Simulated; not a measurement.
Method: DFT PBE, scalar-relativistic, plane waves, PAW. All cells share a 420 eV cutoff and Γ-centred k meshes spaced at most about 0.3 Å⁻¹ (about 0.25 or finer for metals, 2π included). No spin polarisation.

Temperature and zero-point effects are left out.

Two relaxed structures of GaAgI3:

A.

```
CELL_PARAMETERS angstrom
4.31776 0.00000 0.00000
0.00000 4.31776 0.00000
0.00000 0.00000 9.00466
ATOMIC_POSITIONS crystal
Ga 0.00000 0.00000 0.50000
Ag 0.50000 0.50000 0.00000
I 0.50000 0.50000 0.31182
I 0.50000 0.50000 0.68818
I 0.00000 0.00000 0.00000
```

B.

```
CELL_PARAMETERS angstrom
-2.87902 2.87902 7.09487
2.87902 -2.87902 7.09487
2.87902 2.87902 -7.09487
ATOMIC_POSITIONS crystal
Ga 0.19482 0.19482 0.00000
Ag 0.80315 0.80315 0.00000
I 0.24773 0.74773 0.50000
I 0.74773 0.24773 0.50000
I 0.00836 0.00836 0.00000
```

Question: Which is lower in energy, and by how much?

Answer: B is lower, by 76 meV/atom. A has space group P4/mmm (No. 123), 33.6 Å³/atom and no gap on its mesh; B has space group I4mm (No. 107), 47.0 Å³/atom and no gap. Counting I atoms around Ag and Ga (those within 1.25 times the shortest such distance or 1.15 times the sum of covalent radii; a plus sign parts nearer from farther groups; the shortest distance is added where it is long for a bond), A has Ga 8 from 3.5 Å, Ag 6 and B has Ga 1+4, Ag 5. The lower one is the more open, so pressure narrows the difference. In A, Ga has 8 I at 3.49 Å; Ag is surrounded by 2 I at 2.81 Å and 4 I at 3.05 Å; I on a site of symmetry 4mm is surrounded by 1 Ag at 2.81 Å, 1 I at 3.39 Å and 4 Ga at 3.49 Å; 1 more site not described. In B, Ga is surrounded by 1 I at 2.65 Å and 4 I at 2.98 Å; around Ag lie 5 I at 2.91–2.98 Å; I on a site of symmetry 2mm has 2 Ga at 2.98 Å and 2 Ag at 2.98 Å; 1 more site not described. Both come from invented guesses. The lowest form computed isn't among them: it has space group P-31m (No. 162), 38.3 Å³/atom and lies 15 meV/atom below the best shown.

These runs have no spin–orbit coupling, which can matter for I. In P4/mmm, I4mm an odd number of electrons in the primitive cell allows no gap without spin; a larger cell or a magnetic state could open one. A magnetic state wasn't ruled out in cells without spin, among them P4/mmm, I4mm. Cells relaxed within their symmetry can be saddle points. Some types were kept out of the candidates beforehand, so the set may lack a known form.
